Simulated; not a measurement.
The calculation used an electronic-structure code, DFT PBE, scalar-relativistic, plane waves, PAW. All cells share a 420 eV cutoff and Γ-centred k meshes spaced at most about 0.3 Å⁻¹ (about 0.25 or finer for metals, 2π included). No spin polarisation.

These are static total energies at zero pressure.

**Question.** Order these relaxed structures of Ti2TeAs4 by energy, lowest first, with the energy over the lowest of them.
A.

```cif
data_structure
_symmetry_space_group_name_H-M 'Fd-3m:1'
_symmetry_Int_Tables_number 227
_cell_length_a 11.0811
_cell_length_b 11.0811
_cell_length_c 11.0811
_cell_angle_alpha 90.000
_cell_angle_beta 90.000
_cell_angle_gamma 90.000
_cell_volume 1360.65
loop_
_atom_site_label
_atom_site_type_symbol
_atom_site_symmetry_multiplicity
_atom_site_Wyckoff_symbol
_atom_site_fract_x
_atom_site_fract_y
_atom_site_fract_z
_atom_site_occupancy
Ti1 Ti 16 d 0.12500 0.62500 0.12500 1
Te1 Te 8 a 0.50000 0.00000 0.50000 1
As1 As 32 e 0.85814 0.14186 0.14186 1
```

B.

```cif
data_structure
_symmetry_space_group_name_H-M 'C2/m'
_symmetry_Int_Tables_number 12
_cell_length_a 13.4921
_cell_length_b 3.6505
_cell_length_c 7.2926
_cell_angle_alpha 90.000
_cell_angle_beta 115.652
_cell_angle_gamma 90.000
_cell_volume 323.78
loop_
_atom_site_label
_atom_site_type_symbol
_atom_site_symmetry_multiplicity
_atom_site_Wyckoff_symbol
_atom_site_fract_x
_atom_site_fract_y
_atom_site_fract_z
_atom_site_occupancy
Ti1 Ti 4 i 0.73515 0.50000 0.18423 1
Te1 Te 2 a 0.00000 0.00000 0.00000 1
As1 As 4 i 0.87092 0.00000 0.21617 1
As2 As 4 i 0.82349 0.50000 0.58895 1
```

C.

```cif
data_structure
_symmetry_space_group_name_H-M 'R-3m:H'
_symmetry_Int_Tables_number 166
_cell_length_a 4.7982
_cell_length_b 4.7982
_cell_length_c 24.4218
_cell_angle_alpha 90.000
_cell_angle_beta 90.000
_cell_angle_gamma 120.000
_cell_volume 486.93
loop_
_atom_site_label
_atom_site_type_symbol
_atom_site_symmetry_multiplicity
_atom_site_Wyckoff_symbol
_atom_site_fract_x
_atom_site_fract_y
_atom_site_fract_z
_atom_site_occupancy
Ti1 Ti 6 c 0.66667 0.33333 0.72469 1
Te1 Te 3 b 0.66667 0.33333 0.83333 1
As1 As 6 c 0.00000 0.00000 0.71684 1
As2 As 6 c 0.00000 0.00000 0.94883 1
```

**Answer.** B (0 meV/atom), A (61 meV/atom), C (115 meV/atom). Forms: B C2/m; A spinel type, Fd-3m; C R-3m. B holds As–As chains (shortest 2.59 Å); C holds As–As pairs (shortest 2.50 Å) (bonds between like non-metal atoms; other contacts aren't counted). All come from invented guesses. The lowest form computed isn't among them: it has space group P-4m2 (No. 115), 20.0 Å³/atom and lies 6 meV/atom below the best shown.

These runs have no spin–orbit coupling, which can matter for Te. Cells relaxed within their symmetry can be saddle points. Some structure types and database cells were kept out of the candidates from the start, so a known form may be missing.
